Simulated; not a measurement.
Method: DFT PBE, scalar-relativistic, plane waves, PAW. The final run on the 6-atom cell used 420 eV, a Γ-centred 12×12×4 mesh, 0.02 eV smearing and no spin polarisation.

Energies over the elements count from the elements' standard structures at the same level, with no fitted energy shifts.

Task: Find a candidate trigonal semiconductor made of Hf, Pd and Se, with a gap near 0.6 eV, a formation energy near −0.80 eV/atom and about 27 Å³ per atom, in a cell of 6 atoms.

Result: HfPdSe4, space group P-3m1 (No. 164). Hf has 6 Se at 2.68 Å; around Pd lie 6 Se at 2.53 Å; Se on its first site has 3 Hf at 2.68 Å; around Se on its second site lie 3 Pd at 2.53 Å.

Space group P-3m1 (No. 164). a = 3.755 Å, b = 3.755 Å, c = 13.430 Å, α = 90.00°, β = 90.00°, γ = 120.00°
```csv
atom,site,symmetry,x,y,z
Hf,1a,-3m.,0.0000,0.0000,0.0000
Pd,1b,-3m.,0.0000,0.0000,0.5000
Se,2d,3m.,0.6667,0.3333,0.8821
Se,2d,3m.,0.6667,0.3333,0.4033
```

* Volume per atom: 27.3 Å³
* Density: 6.1 g/cm³
* Formation energy: −0.798 eV/atom
* Gap on the 12×12×4 mesh of the 6-atom cell: 0.56 eV

The structure comes from a generated guess, relaxed at this level; another structure or a mixture of phases may lie lower. The answer needn't be unique; the calculation gave this one.

Weakly bound directions are ill-defined at this level, which has no dispersion term. These runs have no spin–orbit coupling, which can matter for Hf. Kohn–Sham gaps at this level usually fall short of measured ones. The reference form of Se is held partly by dispersion forces, which this level lacks. Symmetry constrained the relaxation, so the result can be a saddle point.

Wall time of the runs with 6 atoms in the input, where recorded: PBE single point, 3.5 s; PBE cell relaxation, 29 s. They ran on 4 threads of Intel Xeon Platinum 8259CL (Skylake/Cascade Lake). Launch command: `dft run input.yaml --threads 4 --pin off --max-ram 8192MiB --backend cpu --events-out ev --progress --plain --runs-dir out`. This isn't a like-for-like benchmark. The hosts were shared, and the program was a development build.
